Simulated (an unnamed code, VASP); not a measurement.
## Two plane-wave programs on MoS2

```
CELL_PARAMETERS angstrom
3.15404 0.00000 0.00000
-1.57702 2.73148 0.00000
0.00000 0.00000 23.76983
ATOMIC_POSITIONS crystal
Mo 0.00000 0.00000 0.25526
Mo 0.00000 0.16667 0.52345
S 0.33333 0.66667 0.32120
S 0.33333 0.66667 0.18932
S 0.33333 0.83333 0.58940
S 0.33333 0.83333 0.45751
```

Alike in both runs: task single point; functional PBE; dispersion D3(BJ); k mesh 9 × 9 × 1; occupations gaussian, width 0.05 eV; no spin polarisation.

|  | VASP | unnamed code |
| --- | --- | --- |
| version | VASP 6.6.1 | unnamed code |
| potentials or method | VASP PAW PBE potentials, release 64 (Mo_sv, S) | scalar-relativistic, plane waves, PAW |
| plane-wave cutoff (eV) | 520 | 420 |
| valence electrons in the cell | 52 | 52 |

```csv
,VASP,unnamed code,unnamed code less VASP
gap on the k mesh at the Fermi level (eV),1.41,1.40,-0.015
least direct gap on the mesh (eV),1.75,1.75,-0.004
rms of the force components (eV/Å),0.058,0.053,-0.0044
```

Time and hardware:

- unnamed code: 38 s of wall time on 1 thread of an Arm Neoverse V2, started by `dft run input.yaml --threads 1 --pin off --max-ram 3072MiB --backend cpu --events-out ev --progress --plain --runs-dir out`.

Each run was timed once on a host shared with other jobs, which can slow it. A run may also have computed things that aren't shown. The unnamed code was a development build.
